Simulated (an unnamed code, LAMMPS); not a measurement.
# Al2O3 with crystalline order left by the classical run (130 atoms): where an added charge goes, part 2 of 4

Aim: add and remove one electron in Al2O3 with crystalline order left by the classical run (130 atoms), with atoms held and relaxed, and read trapping energy and localisation.

unnamed code; Kohn-Sham DFT, PBE, PAW (set soft_2), plane waves.

The cell: 52 Al and 78 O. The quench rate of 10 K/ps is orders of magnitude faster than experiment. The network of bonds at the start is that of the classical potential that made the cell. Sampling is at Γ alone, for a cell whose shortest periodic width is 11 Å.

So far. Step 2 (Single point at the start): The r.m.s. force at the start is 0.93 eV/Å. Step 3 (Relaxation): The relaxation converged after 6 steps, 8.88 eV below its start, with a largest force component of 0.015 eV/Å.

### 4. Single point at the relaxed geometry

The electronic structure is read at the final geometry, in a run of its own.

File input.yaml:

```yaml
crystal:
  lattice:
    - [11.301, 0.0, 0.0]
    - [0.0, 11.301, 0.0]
    - [0.0, 0.0, 11.301]
  atoms:
    - { symbol: Al, position: [0.03451, 0.02515, 0.58174] }
    - { symbol: Al, position: [0.57103, 0.04319, 0.16038] }
    - { symbol: Al, position: [0.1743, 0.09418, 0.37842] }
    - { symbol: Al, position: [0.49502, 0.57658, 0.67442] }
    - { symbol: Al, position: [0.0828, 0.35211, 0.66385] }
    - { symbol: Al, position: [0.22651, 0.37881, 0.4405] }
    [... 118 atom lines left out ...]
    - { symbol: O, position: [0.39855, 0.69264, 0.31064] }
    - { symbol: O, position: [0.21271, 0.27142, 0.72054] }
    - { symbol: O, position: [0.07378, 0.64452, 0.33398] }
    - { symbol: O, position: [0.43373, 0.89453, 0.87714] }
    - { symbol: O, position: [0.87651, 0.04227, 0.61962] }
    - { symbol: O, position: [0.1518, 0.45578, 0.55953] }
kpoints:
  mp_grid: { grid: [1, 1, 1] }
hamiltonian:
  xc: pbe
scf:
  occupations: { method: fixed }
output:
  forces: true
  stress: true
  populations: true
  dos:
    method: { smearing: { sigma: 0.1 } }
    de: 0.1
    projected: { site_lists: { Al: [Al], O: [O] } }
  eigenvalues: true
  write_density: true
  write_potential: true
  volumetric_format: npy
```

Launch:

```
> dft run input.yaml --threads 4 --pin off --max-ram 12288MiB --backend cpu --events-out ev --progress --plain --runs-dir out
```

Numbers of over 12 decimals in the logs are rounded to 6 here.

The program printed:

```text
[...]
Crystal: 130 atoms, lattice volume = 1443.280 Å³
Basis set: ecut = 420 eV, 28257 PW (Γ), exchange–correlation on 160×160×160 points (8 copies of the dense FFT grid, shifted against one another)
Bands: 442, of which v1, the nominal top of the filled ones, is band 312 counted from 1 (311 counted from 0)
Symmetry: 1 space group operations
[...]
k-points: 1
[...]
SCF iter   1: F=—  HF=-72391.618769 eV  |F-HF|=—  |Δ(HF+E_count)|=         —  Δρ=2.18e-3  dr2=9.21e-2  ethr=1.77e-3  ⟨swp⟩=5.0  Hψ=1577  notcnv=0  defer=125
[...]
SCF iter   9: F=-72391.616751 eV  HF=-72391.616751 eV  |F-HF|=1.25e-8  |Δ(HF+E_count)|=   4.87e-8  Δρ=1.19e-6  dr2=1.77e-8  ethr=1.60e-11  ⟨swp⟩=22.0  Hψ=4204  notcnv=0
SCF 1 converged in 9 iterations: F = -72391.616751 eV  dr2 = 1.77e-8
[...]
SCF converged after 9 iterations
Free energy (F): -72391.616751 eV
[...]
Internal energy: -72391.616751 eV  (E = F + TS)
E sigma→0 (E₀):  -72391.616751 eV
Fermi energy:    5.145280 eV
[...]
--- Forces (eV/Å), atoms counted from 1 ---
  atom   1  Al     0.00127776    -0.00476252    -0.00262217
  atom   2  Al     0.00199067    -0.00378669     0.00087640
  atom   3  Al    -0.00578979    -0.00128784     0.00197216
  atom   4  Al    -0.00375814    -0.00016095     0.00264336
  atom   5  Al    -0.00235265    -0.00329701    -0.00079730
  atom   6  Al     0.00292172    -0.00460186     0.00251355
  atom   7  Al    -0.00210346    -0.00404341    -0.00406336
  atom   8  Al     0.00433602     0.00284074    -0.00221068
  atom   9  Al    -0.00030818     0.00184355     0.00071206
  atom  10  Al    -0.00266143    -0.00060627     0.00590444
  atom  11  Al     0.00664037     0.00440677    -0.00487017
  atom  12  Al     0.00259940    -0.00831873     0.00265164
  atom  13  Al    -0.00215661    -0.00587215     0.00004218
  atom  14  Al     0.00189629     0.00172121    -0.00158440
[...]
atom 129  O      0.00084783     0.00031757    -0.00110321
  atom 130  O      0.00174515     0.00330651    -0.00137259
  max |Σ_I F_I| component: 1.85e-4 eV/Å
--- Stress (GPa, compression-positive) ---
       -2.266894      -1.970599       2.146274
       -1.970611      -7.095155      -1.135529
        2.146266      -1.135539      -5.808514
  P = ⅓ Tr σ = -5.0569 GPa (-50.569 kbar)
--- Band table (eV) ---
[...]
--- Löwdin populations: 130 sites ---
  site symbol       q [e]
     0     Al      1.6848
     1     Al      1.6120
     2     Al      1.7255
[...]
129      O      6.8280
  spilling = 0.008198 (of n_electrons = 624.000000)
```

It took 41 s on 4 threads of Intel Xeon at 2.80GHz (Skylake/Cascade Lake), shared host; peak memory 2 GiB; 2.2 min of CPU time.

Read from the output:

| Quantity | Value |
| --- | --- |
| free energy | -72391.6168 eV |
| free energy per atom | -556.8586 eV/atom |
| SCF cycles | 9 |
| pressure | -5.057 GPa |
| r.m.s. force component | 0.00305 eV/Å |
| longest force | 0.01555 eV/Å |
| Fermi energy | 5.145 eV |
| gap (highest filled to lowest empty level) | 3.473 eV |
| spilling of the projection | 0.008198 |

Löwdin charges by element and coordination (they lack the spilled electrons, 0.039 e an atom on average):

| element | coordination | atoms | mean charge (e) | spread | least | most |
| --- | --- | --- | --- | --- | --- | --- |
| Al | all | 52 | 1.33 | 0.0325 | 1.27 | 1.39 |
| Al | 4 | 27 | 1.36 | 0.0134 | 1.34 | 1.39 |
| Al | 5 | 18 | 1.31 | 0.0123 | 1.29 | 1.34 |
| Al | 6 | 7 | 1.28 | 0.0053 | 1.27 | 1.29 |
| O | all | 78 | -0.824 | 0.015 | -0.869 | -0.787 |
| O | 2 | 2 | -0.866 | 0.0023 | -0.869 | -0.864 |
| O | 3 | 68 | -0.825 | 0.0108 | -0.860 | -0.796 |
| O | 4 | 8 | -0.798 | 0.0075 | -0.807 | -0.787 |

Density of states as counts of states in windows of 1 eV (from the Fermi level), total and the larger projections:

| from (eV) | to (eV) | total | O p | Al p | O s |
| --- | --- | --- | --- | --- | --- |
| -18 | -17 | 74.6 | 0.3 | 12.9 | 58.1 |
| -17 | -16 | 46.6 | 0.2 | 6.3 | 38.9 |
| -16 | -15 | 0.6 | 0.0 | 0.1 | 0.5 |
| -15 | -7 | 0.0 | 0.0 | 0.0 | 0.0 |
| -7 | -6 | 32.3 | 23.9 | 2.0 | 0.5 |
| -6 | -5 | 55.3 | 41.7 | 5.7 | 1.4 |
| -5 | -4 | 66.2 | 52.2 | 9.2 | 1.6 |
| -4 | -3 | 79.7 | 67.5 | 8.6 | 1.3 |
| -3 | -2 | 92.4 | 83.6 | 6.0 | 0.9 |
| -2 | -1 | 90.7 | 86.0 | 2.6 | 0.6 |
| -1 | 0 | 49.7 | 47.9 | 1.0 | 0.2 |
| 0 | 1 | 1.6 | 1.6 | 0.0 | 0.0 |
| 1 | 3 | 0.0 | 0.0 | 0.0 | 0.0 |
| 3 | 4 | 2.0 | 0.0 | 0.1 | 0.6 |
| 4 | 5 | 0.0 | 0.0 | 0.0 | 0.0 |

With fixed occupations the program's Fermi level is the highest filled level; weight inside the gap is the broadening of levels at its edges.

Between -20 and -18 eV lie 34 more states.

The levels nearest the highest filled one (over half full), pooled over k-points and spins:

| level less the highest filled one (eV) | occupation |
| --- | --- |
| -0.383 | 2 |
| -0.326 | 2 |
| -0.249 | 2 |
| -0.199 | 2 |
| -0.02 | 2 |
| 0 | 2 |
| 3.47 | 0 |
| 5.25 | 0 |
| 5.29 | 0 |
| 5.32 | 0 |
| 5.41 | 0 |
| 5.56 | 0 |

Electrostatic potential energy in the ab plane at fractional z = 0.160, with atoms of Al and O within 0.2 Å of it. With pseudopotentials it is smooth inside the atoms' cores, unlike the true potential.

Ten even steps from '0' (-29 eV) to '9' (11 eV), each cell a mean:
```
88864446768999997655789999976678
88854545789999999888999999986557
42355446899999999999999999986667
00047778999999999889999999988887
31279999999999988789999999999998
76678988999999877789987877789998
55546620288778888889987654578987
46755400066567899999998544468886
45546853686567899999998754562136
75568999988788999999999887850007
88899999998899999999999999984358
99999999988889999999999999988778
86579999765568999999999999985446
61028998645546899999999976775445
74259998745446888888999710066556
88767888655567876556799710068888
86454572005888854664689975688998
75576461005999854664689875557888
85454577457889875445778755655788
98766787645576115777425755655799
99986686466554004777546865456899
99972377456557666454678988778999
99986788755678875676478999722799
99987778878899975565478999710589
```
Columns run along a (11.3 Å; values clipped at the 3rd and 97th percentile), rows up along b (11.3 Å). Atoms in or near the plane, at fractional coordinates: Al at (0.57, 0.04), Al at (0.10, 0.26), Al at (0.82, 0.20), Al at (0.31, 0.12), Al at (0.06, 0.67), Al at (0.55, 0.28), O at (0.27, 0.28), O at (0.22, 0.69), O at (0.79, 0.37), O at (0.91, 0.60), O at (0.04, 0.84).

Valence density in the ab plane at fractional z = 0.160, with atoms of Al and O within 0.2 Å of it. It is the smooth field of the valence electrons, not physical close to the nuclei.

Ten steps, logarithmic in the rise over the least value, from '_' (0.0 e/Å³) to '@' (6.5 e/Å³), each cell a mean:
```
....::::::::--==++**++--::....::----::::....____..::==++**++--::
--====--::..::--======::......::----::....________..::------::--
##%%##**--::..::::::::..____..::::::....____________......::--==
%%@@@@##==::........______..::::::::..............__........--++
##%%%%++--::::::....____..::--====--::..::------::..........::==
==++==--::--==++==--....::--++++++==::::--++++++==::..........::
::::::::--**%%@@##++--::::--==++==--::::--++**++==::::::::::::::
::....::==##@@@@%%**--::::::::::::::....::--====--::::--======--
--....::--++**##**==--::........________....::::::::--**%%%%##++
--::....::::------::::::::....______________......::==**@@@@%%**
::..................::------..________________......::++####**==
::----::....____..::--====--::..________________......::--==----
==**##**--..____..::--====--::..______________..::::::::::::::--
**%%@@%%++::..........::--::::......________::--++**++==--::::==
++##%%##==::..::----::..::::::::::::........--**%%@@%%**==::::--
--==++==--::--==****==--::::::::::::::::....--**%%@@%%**--::::::
----::::::--++%%@@@@**==::..::::::......::..::==++****==--------
==--::....--++%%@@@@##==::..::::::....::----::::----------==++++
==--::..::--==++##**++--::--++++==--::==++++++--::......--======
::::::--====--------::--==**%%%%**==--++####**++--......::::----
....--++****++--::....::==**%%%%**==--++**##**==--::::::::::....
__..--**####**==::....::--++****++--::--====--::::::==++++--::..
__..::==****==--------::::::------......::::......--++####**--..
......----------==++==--::....::::::..........__..--**%%%%**==::
```
Columns run along a (11.3 Å), rows up along b (11.3 Å). Atoms in or near the plane, at fractional coordinates: Al at (0.57, 0.04), Al at (0.10, 0.26), Al at (0.82, 0.20), Al at (0.31, 0.12), Al at (0.06, 0.67), Al at (0.55, 0.28), O at (0.27, 0.28), O at (0.22, 0.69), O at (0.79, 0.37), O at (0.91, 0.60), O at (0.04, 0.84).

Between filled and empty levels lie 3.47 eV (at Γ alone); a semilocal functional tends to put such gaps too low. In a disordered cell it changes from sample to sample, and tail or defect levels can set it. Mean Löwdin charges: Al +1.33, O -0.82 e (they miss 0.82 % of the electrons, so they add up to more than the cell's charge).

### 5. An extra electron, atoms held

The electron count changes by one with the atoms held: a vertical process, on a uniform background, with spin and a narrow Fermi–Dirac smearing. Its energy against the neutral cell hangs on the program's zero of potential.

input.yaml, the sections that differ from step 4:

```yaml
crystal:
  lattice:
    - [11.301, 0.0, 0.0]
    - [0.0, 11.301, 0.0]
    - [0.0, 0.0, 11.301]
  atoms:
    [... the 130 atom lines of step 4 ...]
total_charge: -1
scf:
  occupations: { method: fermi_dirac, width: 0.01 }
  lower_state_search: "off"
magnetization:
  spin_polarized: true
  initial_magnetization: 1
# kpoints, hamiltonian, output: as in step 4
```

The program printed:

```text
[...]
Crystal: 130 atoms, lattice volume = 1443.280 Å³
Basis set: ecut = 420 eV, 28257 PW (Γ), exchange–correlation on 160×160×160 points (8 copies of the dense FFT grid, shifted against one another)
Bands: 443, of which v1, the nominal top of the filled ones, is band 313 counted from 1 (312 counted from 0)
Symmetry: 1 space group operations
[...]
k-points: 1
[...]
Starting moments: Σ|m| = 1 μB on 130 of 130 sites
[...]
SCF iter   1: F=—  HF=-72441.628378 eV  |F-HF|=—  |Δ(HF+E_count)|=         —  Δρ=5.91e-2 (↑5.85e-2 ↓5.91e-2)  dr2=2.13e2  dr2_m=2.00e-3  M=1.000 μB ∫|m|=1.002 μB  β_m=1.00  ethr=3.10e-3  ⟨swp⟩=6.0  Hψ=3798  notcnv=0  defer=92
[...]
spin=Collinear: Resta preconditioning applied to the charge; magnetization (m = ρ↑ − ρ↓) channel mixes plain (no charge-response kernel on spin).
SCF iter   2: F=—  HF=-72393.617029 eV  |F-HF|=—  |Δ(HF+E_count)|=         —  Δρ=2.64e-2 (↑2.63e-2 ↓2.64e-2)  dr2=4.67e1  dr2_m=4.15e-4  M=0.651 μB ∫|m|=0.685 μB  β_m=0.30  ethr=3.10e-3  ⟨swp⟩=2.5  Hψ=1656  notcnv=0  defer=248
[...]
SCF iter   7: F=—  HF=-72383.021612 eV  |F-HF|=—  |Δ(HF+E_count)|=   4.24e-2  Δρ=2.54e-4 (↑2.20e-4 ↓2.54e-4)  dr2=3.30e-3  dr2_m=3.26e-5  M=0.585 μB ∫|m|=0.613 μB  β_m=0.30  ethr=5.17e-6  ⟨swp⟩=3.0  Hψ=1134  notcnv=0  defer=248
[...]
spin-set hold released at iteration 7 (site moments contracting): the magnetisation degrees of freedom join the quasi-Newton model from the next iteration; the mixer history was flushed
SCF iter   8: F=—  HF=-72383.022997 eV  |F-HF|=—  |Δ(HF+E_count)|=   1.38e-3  Δρ=1.81e-4 (↑1.58e-4 ↓1.81e-4)  dr2=1.98e-3  dr2_m=1.81e-5  M=0.582 μB ∫|m|=0.610 μB  β_m=0.65  ethr=5.28e-7  ⟨swp⟩=2.0  Hψ=648  notcnv=0  defer=248
SCF iter   9: F=—  HF=-72383.025826 eV  |F-HF|=—  |Δ(HF+E_count)|=   2.83e-3  Δρ=5.90e-5 (↑5.87e-5 ↓5.90e-5)  dr2=2.61e-4  dr2_m=6.07e-7  M=0.569 μB ∫|m|=0.596 μB  β_m=0.65  ethr=3.18e-7  ⟨swp⟩=2.5  Hψ=1127  notcnv=0  defer=248
[...]
SCF iter  17: F=-72383.022565 eV  HF=-72383.022565 eV  |F-HF|=5.97e-9  |Δ(HF+E_count)|=   3.10e-7  Δρ=1.05e-6 (↑1.05e-6 ↓9.34e-7)  dr2=2.76e-8  dr2_m=4.73e-9  M=0.522 μB ∫|m|=0.546 μB  β_m=0.83  ethr=3.92e-12  ⟨swp⟩=5.0  Hψ=4906  notcnv=0
SCF iter  18: F=-72383.022565 eV  HF=-72383.022565 eV  |F-HF|=1.82e-9  |Δ(HF+E_count)|=   8.21e-8  Δρ=2.36e-7 (↑2.36e-7 ↓2.20e-7)  dr2=1.18e-9  dr2_m=4.10e-10  M=0.518 μB ∫|m|=0.542 μB  ethr=3.92e-12  ⟨swp⟩=6.0  Hψ=5343  notcnv=0
SCF 1 converged in 18 iterations: F = -72383.022565 eV  dr2 = 1.18e-9
[...]
SCF converged after 18 iterations
Magnetization: 0.5184 μB (312.7592 up, 312.2408 down)
Absolute magnetization: 0.5425 μB (∫|ρ↑−ρ↓|, with the PAW one-centre terms)
[...]
Per-site moments (μB) at R_I (Å): [(0.000833572, 0.761608), (0.000835765, 0.718919), (0.00054672, 0.770741), (0.000825135, 0.747206), (0.00083365, 0.721507), [...]
Free energy (F): -72383.022565 eV
[...]
Internal energy: -72383.011525 eV  (E = F + TS)
E sigma→0 (E₀):  -72383.017045 eV
Entropy (-TS):   -0.011040 eV (-0.085 meV/atom)
Fermi energy:    8.598042 eV
[...]
Σ components = -72383.022565   (vs F -72383.022565, Δ=0.00e0)
--- Forces (eV/Å), atoms counted from 1 ---
  atom   1  Al    -0.02703607     0.00047091     0.00491468
  atom   2  Al     0.05454592    -0.02396672    -0.03594241
  atom   3  Al    -0.01844436    -0.00063292    -0.04158900
  atom   4  Al    -0.02127310    -0.00559314    -0.00700094
[...]
atom 130  O     -0.01186176     0.00362372     0.01872647
  max |Σ_I F_I| component: 1.57e-4 eV/Å
--- Stress (GPa, compression-positive) ---
       -1.979668      -1.908858       2.087918
       -1.908871      -6.738022      -1.091744
        2.087909      -1.091753      -5.489656
  P = ⅓ Tr σ = -4.7358 GPa (-47.358 kbar)
--- Band table (eV) ---
[...]
--- Löwdin populations: 130 sites ---
  site symbol       q [e]    m [muB]
     0     Al      1.6963     0.0052
     1     Al      1.6294     0.0095
     2     Al      1.7357     0.0041
[...]
129      O      6.8303     0.0017
  spilling = 0.008237 (of n_electrons = 625.000000)
```

Elapsed: 2.2 min, on 4 threads; peak memory 3.4 GiB; 7.9 min of CPU time.

An extra electron, atoms held: the energy stands 8.59 eV above that of the reference, with a moment of 0.52 μB. An odd electron should give 1 μB; this run ended with the carrier shared between both spins.

The levels nearest the highest filled one (over half full), pooled over k-points and spins:

| level less the highest filled one (eV) | occupation |
| --- | --- |
| -3.49 | 1 |
| -3.46 | 1 |
| -3.46 | 1 |
| 0 | 0.759 |
| 0.023 | 0.241 |
| 1.78 | 0 |
| 1.81 | 0 |
| 1.83 | 0 |

[end of part 2 of 4]

[Logs are printed without paths, hosts, clocks, repeated set-up lines and the standing remarks that a program may print on its own settings, such as how far it seeks lower states.]

[Hosts, paths, dates, database ids (printed as entryN), source tags and the programs' standing remarks are cut or masked in the printed files.]
